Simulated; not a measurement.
# HfGe₂ (AlB2-type structure)

Computed with an electronic-structure code (plane waves, PAW, 420 eV cutoff): PBEsol, scalar-relativistic, no spin polarisation, Γ-centred 10×10×8 mesh, 0.05 eV Gaussian smearing. The datasets are the program's generated set soft_2.

```
CELL_PARAMETERS angstrom
4.68700 0.00000 0.00000
-2.34350 4.05906 0.00000
0.00000 0.00000 2.80317
ATOMIC_POSITIONS crystal
Hf 0.00000 0.00000 0.00000
Ge 0.33333 0.66667 0.50000
Ge 0.66667 0.33333 0.50000
```

The start was a prototype's sites filled with these elements. The Crystallography Open Database lists the compound in space group Cmcm, so this is a trial structure.

Cell and atoms are those of this level's equilibrium.

Path: Γ–M–K–Γ–A–L–H–A | L–M | H–K, with Γ = (0.000, 0.000, 0.000), M = (0.500, 0.000, 0.000), K = (0.333, 0.333, 0.000), A = (0.000, 0.000, 0.500), L = (0.500, 0.000, 0.500), H = (0.333, 0.333, 0.500) in reciprocal vectors of the calculation's cell.

Problem. Is it a metal or an insulator, and if it has a gap, where are the band edges on this path?

Solution. A metal: bands cross the Fermi level.

Bands as a text map, energy in eV from the Fermi level (dashes), each leg drawn with the same width:
```
  5.57 |***      *          ******           *   *  *   *   ** *      **   
  5.14 | ****     *    *   **  **      ******   *  *      *** * *          
  4.71 |************     ********     *  *     *      *      *   **  *     
  4.29 |  *   *    ******  *      *     **    *      * *   *  **        ***
  3.86 |   ***   **********   *        ** ****      **    *   ***     *****
  3.43 |      ******   *         *      *  ******  * *    *     ***      * 
  3.00 |                                 **      **   *    * * * * ** *    
  2.57 |                         **    ***    **** * **     ***      *  *  
  2.14 |      *         *      *       *  ****      ** *  ***** *          
  1.71 |                          *   * ** ****           * *         **   
  1.29 |                        *  *    * ***  *   * **** ** *       **    
  0.86 |     *           *           ***     ** **  *  **     **     * *   
  0.43 |                           **      *** *  **   * **   **   **      
  0.00 |*****-------------*****------**---*---*****-----*--*----*--*-------
 -0.43 |  *  *******   *****   *    **   *         *    **      ***     *  
 -0.86 |     **********         *   **  *           *    *  ***   *    ****
 -1.29 |    *        ****      *** *                 *  *                 *
 -1.71 |            *  * *    *   *   **              **              *    
 -2.14 |** *       *    * * **    **** *                **   *             
 -2.57 |  *              ***     *   ** *        ***  **    *      * *     
 -3.00 |          *        *     * *   * *     **   *** *     *     *      
 -3.43 |  **     *                    * **   **     *       *  *    *      
 -3.86 |    *   *               * *       **********   *  *****    * *     
 -4.29 | *   ***            *  *  *    *   ******* *      **   ****        
 -4.71 |*****  *          *****  *        *         * *           *   *    
 -5.14 |        *               *       **           *                     
 -5.57 |         *       *     *   *    **           **                *   
 -6.00 |*         *     *    **       **  **           *  *                
        Γ      M      K      Γ      A      L      H      AL       MH      K
```

For elements this heavy, spin–orbit coupling would shift levels and gaps; it isn't included here.

Time and hardware: the PBEsol single point behind this (3 atoms in its input) took 14 s (wall time) on 4 threads (processor not recorded). The program was a development build.
